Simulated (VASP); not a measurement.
Wanted: the native input for a VASP 6.6.1 run.

```yaml
Task: work function
Functional: PBE
Potentials_or_basis: VASP PAW PBE potentials, release 64 (Li_sv, O)
Cutoff: 700 eV
k_mesh: 9 × 9 × 1
Occupations: gaussian, width 0.03 eV
Spin: no spin polarisation
Dipole_correction: yes
Further_INCAR_settings: ALGO = Normal; EDIFF = 1e-06
```

The structure of Li2O lies in POSCAR:

```
Li2O                                    
1.0
    3.2648817200      0.0000000000      0.0000000000
   -1.6324408600      2.8274705000      0.0000000000
    0.0000000000      0.0000000000     20.6643836900
  Li              O             
     6     3
Direct
     0.0000000000000000    0.0000000000000000    0.3398814215089057
     0.3333330000000032    0.6666669999999968    0.4027527258410288
     0.6666669999999968    0.3333330000000032    0.4676532294318982
     0.0000000000000000    0.0000000000000000    0.5323467705681018
     0.3333330000000032    0.6666669999999968    0.5972472741589713
     0.6666669999999968    0.3333330000000032    0.6601185784910943
     0.6666669999999968    0.3333330000000032    0.3700471779435140
     0.3333330000000032    0.6666669999999968    0.4999975699999979
     0.0000000000000000    0.0000000000000000    0.6299479620564888
```

The cell was built by a generator and needn't be a form met in nature.

These files were run (other wordings do the same):

INCAR

```
SYSTEM = Li2O
PREC = Accurate ; ENCUT = 700
EDIFF = 1E-6 ; ISMEAR = 0
SIGMA = 0.03 ; LREAL = .FALSE.
LASPH = .TRUE. ; NELM = 80
ALGO = Normal ; ISIF = 2
LWAVE = .FALSE. ; LCHARG = .TRUE.
LDIPOL = .TRUE. ; IDIPOL = 3
DIPOL = 0.5 0.5 0.500 ; GGA = PE
LVHAR = .TRUE. ; LVACPOTAV = .TRUE.
KPAR = 2
```

KPOINTS

```
regular mesh
0
G
  9 9 1
  0 0 0
```

Potentials or basis: VASP PAW PBE potentials, release 64 (Li_sv, O).

Run with:

```console
$ cat potpaw_PBE.64/Li_sv/POTCAR potpaw_PBE.64/O/POTCAR > POTCAR
$ mpirun -np 2 vasp_std > vasp.out
```

Results of the run:

The band gap on the k mesh is 2.94 eV, direct and the ionisation potential of the upper face is 3.93 eV.

Wall time 44 s on 2 MPI ranks on Intel(R) Xeon(R) 6975P-C (Granite Rapids), with other jobs on the host, peak memory 0.39 GiB a rank.
